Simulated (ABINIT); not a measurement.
## NiO in ABINIT: the effect of functional

NiO:

```
Ni O
1.0
     2.50462    0.00000    0.00000
     0.00000    2.50462    0.00000
     0.00000    0.00000    2.50462
Ni O
1 1
Cartesian
  0.0000 0.0000 0.0000
  1.2523 1.2523 1.2523
```

Measurements of this composition are mostly on another form, of space group No. 225.

Alike in all runs:

- Program: ABINIT 10.8.3 (patched build)
- Task: single point
- Potentials or basis: JTH PAW PBE v2.0
- Cutoff: 1333 eV
- k mesh: 11 × 11 × 11
- Occupations: fermi-dirac, width 0.05 eV
- Spin: collinear spin, ferromagnetic start
- Starting moments: [2.0, 0.0] μB

```tsv
functional	pressure (GPa)	moment (μB)
revPBE	?	?
PW91	24.6	0.67
WC	14.0	0.70
```

**Question.** What does the run with functional revPBE give?

**Answer.** Pressure 29.8 GPa; moment 0.50 μB.

Caveats: the PAW data sets were made with another functional, which shifts forces and pressure a little; a cell with one magnetic atom can't hold antiferromagnetic order, which such compounds often take; the pressure on the cell as given is tens of GPa (some runs).

Wall times with 2 atoms in the input: revPBE single point, 2.5 min; WC single point, 2.5 min; PW91 single point, 2.6 min. They ran on one thread of Arm Neoverse V2. Launch command: `abinit run.abi > log 2>&1`. This isn't a like-for-like benchmark. The hosts were shared, so the times are rough.
